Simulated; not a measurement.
# Time and memory for YVO4

```yaml
crystal:
  lattice:
    - [-3.55915, 3.55915, 3.14465]
    - [3.55915, -3.55915, 3.14465]
    - [3.55915, 3.55915, -3.14465]
  atoms:
    - { symbol: "Y", position: [0.75, 0.25, 0.5] }
    - { symbol: "Y", position: [0.0, 0.0, 0.0] }
    - { symbol: V, position: [0.5, 0.5, 0.0] }
    - { symbol: V, position: [0.25, 0.75, 0.5] }
    - { symbol: O, position: [0.511083743, 0.3259523737, 0.1851313693] }
    - { symbol: O, position: [0.0759523737, 0.3908210045, 0.3148686307] }
    - { symbol: O, position: [0.1408210045, 0.3259523737, 0.8148686307] }
    - { symbol: O, position: [0.0759523737, 0.761083743, 0.6851313693] }
    - { symbol: O, position: [0.238916257, 0.9240476263, 0.3148686307] }
    - { symbol: O, position: [0.6740476263, 0.488916257, 0.8148686307] }
    - { symbol: O, position: [0.6091789955, 0.9240476263, 0.6851313693] }
    - { symbol: O, position: [0.6740476263, 0.8591789955, 0.1851313693] }
kpoints:
  mp_grid: { grid: [5, 5, 5] }
scf:
  occupations: { method: fermi_dirac, width: 0.02 }
hamiltonian:
  xc: r2scan
  pseudopotentials: { kind: paw, frozen_core: stored }
output:
  forces: true
  stress: true
  populations: true
  efg: { quadrupole_moments_barn: { V: -0.052, O: -0.02558 } }
```

```sh
dft run input.yaml --threads 1 --pin off --max-ram 3072MiB --backend cpu --events-out ev --progress --plain --runs-dir out
```

It runs on 1 thread of AMD EPYC 9R45 96-Core Processor (Zen 5) (x86_64; 16 cores open to the job, memory cap 3.0 GiB, no GPU), a shared host with a load of 0.5 a core.

Q: Estimate the wall time and the peak memory.

A: About 9.2 s of wall time (9.1 s of CPU time) and 0.93 GiB. The run holds 96 valence electrons in 60 bands, about 4023 plane waves a k-point and 18 irreducible k-points, and took 9 SCF iterations. Times on a shared host vary by tens of per cent.
